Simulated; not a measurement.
This MgNi3S4 structure is the end of a relaxation. The cell was found from a structure generator's guess, not taken from experiment.

Theory: DFT PBE, scalar-relativistic, plane waves, PAW. Cutoff 420 eV, Γ-centred mesh, Gaussian smearing, collinear spin.

```xyz
8
Lattice="4.8568 0.0000 0.0000 0.0000 4.8568 0.0000 0.0000 0.0000 4.8568" Properties=species:S:1:pos:R:3 pbc="T T T"
Mg    0.0000    0.0000    0.0000
Ni    2.4284    0.0000    2.4284
Ni    0.0000    2.4284    2.4284
Ni    2.4284    2.4284    0.0000
S     2.4284    2.4284    2.4284
S     0.0000    2.4284    0.0000
S     2.4284    0.0000    0.0000
S     0.0000    0.0000    2.4284
```

Energies over the elements count from the elements' standard structures at the same level, with no fitted energy shifts.

(1) What space group does it have?

(2) What is its formation energy per atom?

(3) Is it a metal?

(4) Which magnetic moments does it keep?

Answers

(1) Pm-3m (No. 221), with Mg and Ni ordered on rock salt sites. Conventional cell: a = 4.857 Å. Mg has 6 S at 2.43 Å; around Ni lie 6 S at 2.43 Å; S on a site of symmetry m-3m is surrounded by 6 Ni at 2.43 Å; S on a site of symmetry 4/mmm is surrounded by 2 Mg at 2.43 Å and 4 Ni at 2.43 Å.

(2) −0.44 eV/atom.

(3) Yes, bands cross the Fermi level on the 8×8×8 mesh.

(4) 0.00 μB per atom net, the space between the atoms included; by site: all under 0.1 μB.

The last run used collinear spin, an 8×8×8 mesh for its 8-atom cell and Gaussian smearing of 0.10 eV. No Hubbard U is applied to the 3d shell of Ni. The reference form of S is held partly by dispersion forces, which this level lacks. Symmetry constrained the relaxation, so the result can be a saddle point. Another cell of MgNi3S4 relaxed alike but without spin, in P4/mmm, lies 17 meV/atom lower, so this cell isn't the stable form at this level.

Wall time of the runs with 8 atoms in the input, where recorded: PBE single point, 12 s; PBE cell relaxation (3 runs), 55 s to 4.8 min each. They ran on one thread of Intel Xeon Platinum 8375C (Ice Lake). Launch command: `dft run input.yaml --threads 1 --pin off --max-ram 2560MiB --backend cpu --events-out ev --progress --plain --runs-dir out`. The times give a sense of scale, and aren't a controlled comparison. The hosts were shared, and the program was a development build.
